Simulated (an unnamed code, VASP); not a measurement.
BeSe in VASP and in the unnamed code

```xyz
2
Lattice="0.0000 2.4739 2.5810 2.4739 0.0000 2.5810 2.4739 2.4739 0.0000" Properties=species:S:1:pos:R:3 pbc="T T T"
Be    0.0000    0.0000    0.0000
Se    1.2370    1.2370    1.2905
```

Change from the starting cell: biaxial_xy strain -4.2%.

Alike in both runs: task single point; functional PBE; k mesh 8 × 8 × 8; occupations fermi-dirac, width 0.02 eV; no spin polarisation.

```csv
,VASP,unnamed code
version,VASP 6.6.1,unnamed code
potentials or method,"VASP PAW PBE potentials, release 64 (Be, Se)","plane waves, PAW"
plane-wave cutoff (eV),520,420
valence electrons in the cell,8,18
```

```tsv
	VASP	unnamed code	unnamed code less VASP
gap on the k mesh at the Fermi level (eV)	2.25	2.27	+0.014
pressure (GPa)	8.7	8.4	-0.26
largest component of the traceless stress (GPa)	2.54	2.55	+0.009
```

The functional is the same, so the differences come from potentials, cutoffs and numerics. The two sets of potentials don't hold the same shells in valence.

A k mesh can miss the band edges.
